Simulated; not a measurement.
## GaP2 polymorphs, one row open

Level of theory: DFT PBE, scalar-relativistic, plane waves, PAW. All cells share a 420 eV cutoff and Γ-centred k meshes spaced about 0.3 Å⁻¹ or finer (0.25 for metals, 2π included). No spin polarisation.

These are static total energies at zero pressure. Rows are sorted by volume; energies count from the lowest form computed. Coordination counts P atoms around Ga (those within 1.25 times the shortest such distance or 1.15 times the sum of covalent radii; a plus sign parts nearer from farther groups).

```tsv
row	form	source	atoms	coordination	V (Å³/atom)	gap on mesh (eV)	ΔE (meV/atom)
1	pyrite type, Pa-3	invented	12	Ga 6	18.2	0	11
2	marcasite type, Pnnm	invented	6	Ga 6	18.4	0	0
3	I4_122	invented	6	Ga 4	21.0	0	17
4	R-3m	invented	6	Ga 4	21.3	0	73
5	P-3m1	invented	6	Ga 3+1	21.3	0	?
```

The cell of row 5:

```cif
data_structure
_symmetry_space_group_name_H-M 'P-3m1'
_symmetry_Int_Tables_number 164
_cell_length_a 3.8150
_cell_length_b 3.8150
_cell_length_c 10.1422
_cell_angle_alpha 90.000
_cell_angle_beta 90.000
_cell_angle_gamma 120.000
_cell_volume 127.83
loop_
_atom_site_label
_atom_site_type_symbol
_atom_site_symmetry_multiplicity
_atom_site_Wyckoff_symbol
_atom_site_fract_x
_atom_site_fract_y
_atom_site_fract_z
_atom_site_occupancy
Ga1 Ga 2 d 0.66667 0.33333 0.70724 1
P1 P 2 d 0.33333 0.66667 0.04335 1
P2 P 2 d 0.66667 0.33333 0.36289 1
```

Question: How far above the lowest form does the open row lie?

Answer: 93 meV/atom, which puts it above row 4, the highest in the table. Counting P atoms around Ga, row 5 has Ga 3+1 and the lowest form (row 2) has Ga 6. Row 5 holds P–P nets (shortest 2.37 Å); the lowest form (row 2) holds P–P pairs (shortest 2.10 Å).

An observed structure of this formula, if there is one, may be missing.

The k mesh leaves some 4 meV/atom of noise in the energy of each metallic cell. Weakly bound directions are ill-defined at this level, which has no dispersion term (R-3m, P-3m1), and this can change margins and order among such cells. Cells relaxed within their symmetry can be saddle points. Some candidate types were left out of the draw beforehand, so a known form may be missing.

Wall time of the runs, where recorded: PBE cell relaxation (10 runs, 6 to 12 atoms), 9.3 s to 2.4 min each on one thread; PBE phonon run, 2.5 min on 3 threads. They ran on Intel Xeon 6975P-C (Granite Rapids). Launch command of the longest: `dft run input.yaml --threads 3 --pin off --max-ram 7680MiB --backend cpu --events-out ev --progress --plain --runs-dir out`. This isn't a like-for-like benchmark. The hosts were shared with other jobs. The program was a development build.
